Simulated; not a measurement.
Theory: DFT PBE, scalar-relativistic, plane waves, PAW. All cells share a 420 eV cutoff and Γ-centred k meshes spaced about 0.3 Å⁻¹ or finer (0.25 for metals, 2π included). No spin polarisation.

Structures of GaH, relaxed with PBE:

A.

```
Ga H
1.0
     2.60547    0.00000    0.00000
     0.00000    3.89518    0.00000
    -1.34180    0.00000    5.05736
Ga H
2 2
Cartesian
  1.3023 2.9214 1.1466
  -0.0386 0.9738 3.9108
  -0.0358 2.9214 4.3568
  1.2994 0.9738 0.7006
```

B.

```
Ga H
1.0
     2.78534    0.00000    0.00000
    -1.39267    2.41217    0.00000
     0.00000    0.00000    3.53818
Ga H
1 1
Direct
  0.00000 0.00000 0.00000
  0.00000 0.00000 0.50000
```

With PBE the energies per atom relative to A are: B −66 meV.

Task: Does r2SCAN, as single points on these cells at 500 eV, keep the order?

Result: The order stays B < A.

| cell | group | coarse PBE screen (meV/atom, to 10) | PBE, fine mesh (meV/atom) | r2SCAN at the PBE cell (meV/atom) | r2SCAN pressure (GPa) | gap PBE (eV) | gap r2SCAN (eV) |
| --- | --- | --- | --- | --- | --- | --- | --- |
| A | P2_1/m | 0 | 0 | 0 | -2.5 | 0.00 | 0.00 |
| B | P6/mmm | -50 | -66 | -89 | -3.1 | 0.00 | 0.00 |

Energies count from A, gaps are read on the mesh, and pressure is positive in compression.

Even the lowest cell shown lies +0.21 eV/atom against the elements' standard structures at this level. No dispersion correction is applied, so the spacing and binding between layers, chains or molecules are poorly described (P2_1/m), and this can change margins and order among such cells. With hydrogen, zero-point motion can shift such differences by 10 meV/atom or more. With atoms moved at random, A (by 60 meV/atom) fell into a lower structure and B came back.

Wall time of the runs, where recorded: r2SCAN single point (2 runs, 2 to 4 atoms), 10 to 39 s each on one thread; PBE cell relaxation (2 runs, 2 to 4 atoms), 25 to 79 s each on one thread; PBE phonon run, 6.4 min on 3 threads. They ran on Arm Neoverse V1. Launch command of the longest: `dft run input.yaml --threads 3 --pin off --max-ram 7680MiB --backend cpu --events-out ev --progress --plain --runs-dir out`. Each time covers all that its run computed. The hosts were shared, and the program was a development build.
